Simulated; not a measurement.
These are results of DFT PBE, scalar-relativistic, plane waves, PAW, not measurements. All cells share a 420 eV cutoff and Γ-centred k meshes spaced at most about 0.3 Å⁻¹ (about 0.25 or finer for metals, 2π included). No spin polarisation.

Temperature and zero-point effects are left out.

Task: Order these relaxed structures of Te₂As₃ by energy, lowest first, with the energy over the lowest of them.
A. Space group P-3m1 (No. 164), trigonal, a = 3.759 Å, c = 11.594 Å. Te has 3 As at 2.85 Å; As on a site of symmetry -3m is surrounded by 6 Te at 2.85 Å; As on a site of symmetry 3m is surrounded by 3 As at 2.56 Å.
B. Space group P-4m2 (No. 115), tetragonal, a = 4.060 Å, c = 8.223 Å. Te is surrounded by 4 As at 2.97 Å and 2 As at 3.27 Å; As on a site of symmetry 2mm has 2 As at 2.71 Å and 4 Te at 2.97 Å; As on a site of symmetry -4m2 has 4 As at 2.71 Å and 4 Te at 3.27 Å.

Result: A (0 meV/atom), B (202 meV/atom). Counting all near atoms (for each partner element, those within 1.25 times its shortest distance or 1.15 times the sum of covalent radii, where it is the nearest in units of that sum or under 1.3; a slash parts the counts of unlike sites): A has Te 3, As 3/6; B has Te 6, As 6/8. A holds As–As nets (shortest 2.56 Å); in B the shortest As–As distance is 2.71 Å, near bonding range too. Both come from invented guesses. Even the lowest of the cells shown lies +0.06 eV/atom against the elements.

Weakly bound directions are ill-defined at this level, which has no dispersion term (P-3m1, P-4m2), and this can change margins and order among such cells. Spin–orbit coupling, which can matter for Te, is left out. In P-3m1, P-4m2 an odd number of electrons in the primitive cell allows no gap without spin; a larger cell or a magnetic state could open one. Cells relaxed within their symmetry can be saddle points. Some candidate types were left out of the draw beforehand, so a known form may be missing.
